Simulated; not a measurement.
# CsAgCl2, a known structure type with other elements, at an estimated volume

```
CELL_PARAMETERS angstrom
0.00000 4.52123 0.00000
9.82941 -2.26062 0.00000
0.00000 0.00000 -5.87660
ATOMIC_POSITIONS crystal
Cs 0.58300 0.16600 0.75000
Cs 0.41700 0.83400 0.25000
Ag 0.20000 0.40000 0.25000
Ag 0.80000 0.60000 0.75000
Cl 0.92900 0.85800 0.75000
Cl 0.07100 0.14200 0.25000
Cl 0.22000 0.44000 0.75000
Cl 0.78000 0.56000 0.25000
```

The numbers come from plane-wave PAW DFT: r2SCAN, no spin polarisation, 500 eV, 6×6×5 Γ-centred k points, fermi-dirac occupations (width 0.1 eV). Nothing was relaxed.

- Forces: The largest is on Cl7 (and as large on other atoms): 0.24 eV/Å, components (0.24, 0.00, 0.00). It makes 55° with the line to a nearest neighbour, Ag4 at 2.75 Å.
- Charges: Bader charges in e: Cs +0.88, Ag +0.58, Cl -0.76 to -0.69. In the mean Cs gives up most and Cl takes most.
- Contacts: Ag–Cl at 2.54 Å: least valence density 0.37 e/Å³ and ELF 0.18 there. Cs–Cl at 3.52 Å: least valence density 0.07 e/Å³ and ELF 0.04 there, a closed-shell (ionic or weak) contact. These are pseudo-fields; inside the PAW spheres they differ from the all-electron ones.
- Electronic structure: The gap is 2.81 eV, indirect (the least direct gap found is 3.19 eV).

Origin: a known structure type with other elements, at an estimated volume, so it need not be a known compound.

Time and hardware: the run behind this (8 atoms in its input) took 96 s of wall time on one thread (processor not recorded). The program was a development build.
